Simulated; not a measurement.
All numbers below come from an electronic-structure code, DFT PBE, scalar-relativistic, plane waves, PAW. Settings: cutoff 420 eV, Γ-centred meshes spaced at most about 0.3 Å⁻¹, and about 0.25 Å⁻¹ or finer for metals (2π included), Gaussian smearing. No spin polarisation.

These are static total energies at zero pressure.

Two relaxed structures of HfIn2Se5:

A.

```
CELL_PARAMETERS angstrom
3.91870 0.00000 0.00000
-1.95935 3.39369 0.00000
0.00000 0.00000 17.56821
ATOMIC_POSITIONS crystal
Hf 0.00000 0.00000 0.00000
In 0.33333 0.66667 0.39175
In 0.66667 0.33333 0.60825
Se 0.66667 0.33333 0.91404
Se 0.33333 0.66667 0.08596
Se 0.66667 0.33333 0.31269
Se 0.33333 0.66667 0.68731
Se 0.00000 0.00000 0.50000
```

B.

```
CELL_PARAMETERS angstrom
2.36769 -7.21674 0.00000
2.36769 7.21674 0.00000
0.00000 0.00000 14.21915
ATOMIC_POSITIONS crystal
Hf 0.83270 0.16730 0.75000
Hf 0.16730 0.83270 0.25000
In 0.14534 0.85466 0.51847
In 0.14534 0.85466 0.98153
In 0.85466 0.14534 0.01847
In 0.85466 0.14534 0.48153
Se 0.69088 0.30912 0.59699
Se 0.96286 0.03714 0.62641
Se 0.26086 0.73914 0.75000
Se 0.69088 0.30912 0.90301
Se 0.96286 0.03714 0.87359
Se 0.30912 0.69088 0.09699
Se 0.03714 0.96286 0.12641
Se 0.73914 0.26086 0.25000
Se 0.30912 0.69088 0.40301
Se 0.03714 0.96286 0.37359
```

Problem. Which form is favoured at zero pressure, and by what margin per atom?

Solution. A is lower, by 114 meV/atom. A has space group P-3m1 (No. 164), 29.2 Å³/atom and a gap of 0.22 eV on its mesh; B has space group Cmcm (No. 63), 30.4 Å³/atom and no gap. Counting Se atoms around Hf and In (those within 1.25 times the shortest such distance or 1.15 times the sum of covalent radii; a plus sign parts nearer from farther groups), A has Hf 6, In 3+3 and B has Hf 4+2, In 5. In A, Hf has 6 Se at 2.72 Å; In is surrounded by 3 Se at 2.65 Å and 3 Se at 2.96 Å; Se on a site of symmetry 3m has 3 Hf at 2.72 Å; 2 more sites not described. In B, Hf is surrounded by 4 Se at 2.57–2.58 Å and 2 Se at 2.99 Å; In is surrounded by 3 Se at 2.59–2.70 Å, 1 Se at 2.88 Å and 1 Se at 3.05 Å; Se on a site of symmetry m has 2 In at 2.70 Å, 1 In at 2.88 Å, 1 Hf at 2.99 Å and 2 Se at 3.37 Å; 2 more sites not described. Both come from invented guesses. The lowest form computed isn't among them: it has space group P3m1 (No. 156), 30.3 Å³/atom and lies 6 meV/atom below the best shown.

Weakly bound directions are ill-defined at this level, which has no dispersion term (P-3m1), and this can change margins and order among such cells. Spin–orbit coupling, which can matter for Hf, is left out. Kohn–Sham gaps at this level usually fall short of measured ones. The zero gap of Cmcm may come from the functional, which often closes small gaps. Cells relaxed within their symmetry can be saddle points. Some types were kept out of the candidates beforehand, so the set may lack a known form.
